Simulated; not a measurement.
These are results of an electronic-structure code, DFT PBE, scalar-relativistic, plane waves, PAW, and for the lanthanide a 4f-in-core norm-conserving potential, not measurements. Settings: cutoff 690 eV, Γ-centred meshes spaced at most about 0.3 Å⁻¹, and about 0.25 Å⁻¹ or finer for metals (2π included), Gaussian smearing. No spin polarisation.

Temperature and zero-point effects are left out.

Two relaxed structures of Tm2CdC2:

1.

Space group P6/mmm (No. 191). a = 4.556 Å, b = 4.556 Å, c = 5.508 Å, α = 90.00°, β = 90.00°, γ = 120.00°
```json
{"atom": "Tm", "site": "2c", "symmetry": "-6m2", "x": "0.3333", "y": "0.6667", "z": "0.0000"}
{"atom": "Cd", "site": "1b", "symmetry": "6/mmm", "x": "0.0000", "y": "0.0000", "z": "0.5000"}
{"atom": "C", "site": "2e", "symmetry": "6mm", "x": "0.0000", "y": "0.0000", "z": "0.1259"}
```

2.

Space group P-6m2 (No. 187). a = 3.714 Å, b = 3.714 Å, c = 7.044 Å, α = 90.00°, β = 90.00°, γ = 120.00°
| atom | site | symmetry | x | y | z |
| --- | --- | --- | --- | --- | --- |
| Tm | 2i | 3m. | 0.6667 | 0.3333 | 0.2008 |
| Cd | 1b | -6m2 | 0.0000 | 0.0000 | 0.5000 |
| C | 1a | -6m2 | 0.0000 | 0.0000 | 0.0000 |
| C | 1d | -6m2 | 0.3333 | 0.6667 | 0.5000 |

Problem. Which would you expect to be lower, and how large is the difference?

Solution. Cell 2 is lower, by 0.77 eV/atom. Cell 1 has space group P6/mmm (No. 191), 19.8 Å³/atom and no gap on its mesh; cell 2 has space group P-6m2 (No. 187), 16.8 Å³/atom and no gap. Counting C atoms around Cd and Tm (those within 1.25 times the shortest such distance or 1.15 times the sum of covalent radii, 1.27 where that leaves under three; a plus sign parts nearer from farther groups), cell 1 has Tm 6, Cd 2 and cell 2 has Tm 3+3, Cd 3. Cell 1 holds C–C pairs (shortest 1.39 Å); in cell 2 the shortest C–C distance is 3.71 Å. The denser one is the lower, and pressure would at first widen the difference. Even the lower one lies +0.37 eV/atom against the reference forms of the elements (uncorrected), so neither is stable at this level. In cell 1, around Tm lie 3 Tm at 2.63 Å and 6 C at 2.72 Å; Cd has 2 C at 2.06 Å; C is surrounded by 1 C at 1.39 Å, 1 Cd at 2.06 Å and 6 Tm at 2.72 Å. In cell 2, Tm is surrounded by 3 C at 2.57 Å, 1 Tm at 2.83 Å, 3 C at 3.01 Å and 3 Cd at 3.01 Å; around Cd lie 3 C at 2.14 Å and 6 Tm at 3.01 Å; C on its first site has 6 Tm at 2.57 Å; 1 more site not described. Both come from invented guesses. The lowest form computed isn't among them: it has space group P-3m1 (No. 164), 16.7 Å³/atom and lies 199 meV/atom below the best shown.

Cells relaxed within their symmetry can be saddle points. Some candidate types were left out of the draw beforehand, so a known form may be missing.

The lanthanide is trivalent by construction, without f bands, f moments or other valences.
